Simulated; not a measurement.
Two runs on HfS₂

The cell was built from the fluorite type and relaxed in the same program, and has space group Fm-3m; it needn't be a known or the stable phase.

First run: DFT, PBE, PAW with the program's default frozen-core files, scalar-relativistic.

Command: `dft run input.yaml --threads 1 --pin off --max-ram 3072MiB --backend cpu --events-out ev --progress --plain --runs-dir out` The run took 33 s on 1 thread of Intel(R) Xeon(R) Platinum 8488C (Sapphire Rapids), with other jobs on the host, peak memory 0.52 GiB.

```yaml
crystal:
  lattice:
    - [0.0, 3.1170516027, 3.1170516027]
    - [3.1170516027, 0.0, 3.1170516027]
    - [3.1170516027, 3.1170516027, 0.0]
  atoms:
    - { symbol: Hf, position: [0.0, 0.0, 0.0] }
    - { symbol: S, position: [0.25, 0.25, 0.25] }
    - { symbol: S, position: [0.75, 0.75, 0.75] }
kpoints:
  mp_grid: { grid: [12, 12, 12] }
  band_path:
    path:
      - [0.0, 0.0, 0.0]
      - [0.5, 0.0, 0.5]
      - [0.625, 0.25, 0.625]
      - [0.375, 0.375, 0.75]
      - [0.0, 0.0, 0.0]
      - [0.5, 0.5, 0.5]
      - [0.5, 0.25, 0.75]
      - [0.5, 0.0, 0.5]
    npoints: 14
scf:
  occupations: { method: fermi_dirac, width: 0.05 }
hamiltonian:
  xc: pbe
  pseudopotentials: { kind: paw }
output:
  forces: true
  stress: true
  eigenvalues: true
  efg: { contact_densities: true }
  populations: true
  bader: true
  dos: { projected: true, de: 0.2, e_range: [-14, 8] }
  write_density: true
  write_potential: true
  elf: true
  volumetric_format: npy
```

Result: converged; pressure 0.00 GPa; no gap on the k mesh; 7 SCF iterations.

Spin–orbit coupling is left out, though it moves levels of the heavy atoms by tenths of an eV or more.

The input is then changed:

```diff
@@ -23,4 +23,5 @@
 scf:
   occupations: { method: fermi_dirac, width: 0.05 }
+  initial_density: { chi_scale: 0.3 }
 hamiltonian:
   xc: pbe
@@ -32,9 +33,5 @@
   efg: { contact_densities: true }
   populations: true
-  bader: true
-  dos: { projected: true, de: 0.2, e_range: [-14, 8] }
-  write_density: true
-  write_potential: true
-  elf: true
-  volumetric_format: npy
+basis:
+  ecutwfc: "200 eV"
```

**Question.** Predict the outcome of the changed run.

**Answer.** It converged; energy at zero smearing +2133.2 meV/atom from the first run; pressure 0.56 GPa; no gap on the k mesh; 9 SCF iterations.
